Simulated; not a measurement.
Computed with DFT PBE, scalar-relativistic, plane waves, PAW. The final run on the 12-atom cell used 420 eV, a Γ-centred 4×6×6 mesh, 0.02 eV smearing and no spin polarisation.

The zero of energy is the elements' standard structures at the same level; no fitted shifts are applied.

Q: Find a candidate monoclinic semiconductor with formula PdPtSe4, with a gap near 1.0 eV, a formation energy near −0.29 eV/atom and about 26 Å³ per atom, in a cell of 12 atoms.

A: PdPtSe4, space group P2_1/c (No. 14). Pd is surrounded by 4 Se at 2.45–2.46 Å; Pt has 4 Se at 2.45–2.46 Å; around Se on its first site lie 2 Pt at 2.45–2.46 Å and 1 Se at 2.45 Å; Se on its second site has 1 Se at 2.42 Å and 2 Pd at 2.45–2.46 Å.

```
CELL_PARAMETERS angstrom
9.18564 0.00000 0.00000
0.00000 5.75558 0.00000
-0.06807 0.00000 5.91695
ATOMIC_POSITIONS crystal
Pd 0.00000 0.00000 0.00000
Pd 0.00000 0.50000 0.50000
Pt 0.50000 0.50000 0.00000
Pt 0.50000 0.00000 0.50000
Se 0.41877 0.11314 0.12039
Se 0.91915 0.38920 0.87887
Se 0.58123 0.61314 0.37961
Se 0.08085 0.88920 0.62113
Se 0.58123 0.88686 0.87961
Se 0.08085 0.61080 0.12113
Se 0.41877 0.38686 0.62039
Se 0.91915 0.11080 0.37887
```

The volume per atom is 26.1 Å³ and the density is 6.6 g/cm³. The energy over the elements is −0.293 eV/atom. The gap on the 4×6×6 mesh of the 12-atom cell is 1.02 eV.

The cell was found from a structure generator's guess, not taken from experiment. Other answers may fit too; this one was computed.

Weakly bound directions are ill-defined at this level, which has no dispersion term. These runs have no spin–orbit coupling, which can matter for Pt. Kohn–Sham gaps at this level usually fall short of measured ones. The reference form of Se is held partly by dispersion forces, which this level lacks. A later test with randomly moved atoms ended 9 meV/atom lower on a coarse mesh, in P-1 at a loose tolerance, which is no clear verdict on its stability.

Wall time of the runs with 12 atoms in the input, where recorded: PBE single point, 12 s; PBE cell relaxation (2 runs), 91 s to 5 min each. They ran on 4 threads of AMD EPYC 7R43 (Zen 3). Launch command: `dft run input.yaml --threads 4 --pin off --max-ram 8192MiB --backend cpu --events-out ev --progress --plain --runs-dir out`. Each time covers all that its run computed. The hosts were shared with other jobs. The program was a development build.
